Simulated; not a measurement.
Relaxed sheet of LaBi:

```yaml
crystal:
  lattice:
    - [5.37602, 0.00000, 0.00000]
    - [-2.68801, 4.65577, 0.00000]
    - [0.00000, 0.00000, 28.00000]
  periodic: [true, true, false]
  atoms:
    - { symbol: La, position: [0.33333, 0.66667, 0.50258] }
    - { symbol: Bi, position: [0.66667, 0.33333, 0.49742] }
```

Theory: DFT PBE+D3(BJ), scalar-relativistic, plane waves, PAW. Cutoff 420 eV; k points 6×6×1 on the computed 2-atom cell (Γ-centred); Gaussian smearing, width 0.02 eV; no spin polarisation. The sheet is isolated along c (Coulomb cut-off).

Atoms relax at each strain; gaps are the least on the k mesh and, where one was run, the band path; stress is positive in compression. Unstrained, the thickness is 0.145 Å; its gap was read on the k mesh alone and doesn't compare with the rows, so it is left out.

Question: How does it respond to biaxial strain?

Answer: 
```json
{"strain (%)": "-4", "ΔE (meV/cell)": "36.8", "σxx (N/m)": "0.55", "σyy (N/m)": "0.55", "gap": "1.00 eV", "thickness (Å)": "0.759"}
{"strain (%)": "-2", "ΔE (meV/cell)": "10.5", "σxx (N/m)": "0.33", "σyy (N/m)": "0.33", "gap": "1.13 eV", "thickness (Å)": "0.526"}
{"strain (%)": "+2", "ΔE (meV/cell)": "25.6", "σxx (N/m)": "-0.84", "σyy (N/m)": "-0.84", "gap": "1.28 eV", "thickness (Å)": "0.014"}
{"strain (%)": "+4", "ΔE (meV/cell)": "103.9", "σxx (N/m)": "-1.56", "σyy (N/m)": "-1.56", "gap": "1.27 eV", "thickness (Å)": "0.004"}
{"strain (%)": "+7", "ΔE (meV/cell)": "299.5", "σxx (N/m)": "-2.34", "σyy (N/m)": "-2.34", "gap": "1.14 eV", "thickness (Å)": "0.005"}
```

Spin-orbit coupling is left out, which matters for the bands of heavy elements. Empty f levels come out too low without a Hubbard U and can form the conduction band's edge or flat bands above it. The sheet is a generated trial structure of the honeycomb type, which may not exist.

The stresses at ±2 % give slopes of 29 (xx) and 29 N/m (yy), which are C11 + C12 and C22 + C12 of the sheet. The energy agrees: (ΔE₊ + ΔE₋)/(ε²·A) with A = 25.03 Å² is 58 N/m, against their sum of 58 N/m.

Wall time of the runs with 2 atoms in the input, where recorded: PBE+D3(BJ) relaxation (5 runs), 28 to 37 s each; PBE+D3(BJ) cell relaxation, 32 s. They ran on 2 threads of Arm Neoverse V1. Launch command: `dft run input.yaml --threads 2 --pin off --max-ram 5632MiB --backend cpu --events-out ev --progress --plain --runs-dir out`. The times give a sense of scale, and aren't a controlled comparison. The hosts were shared, so the times are rough. The program was a development build.
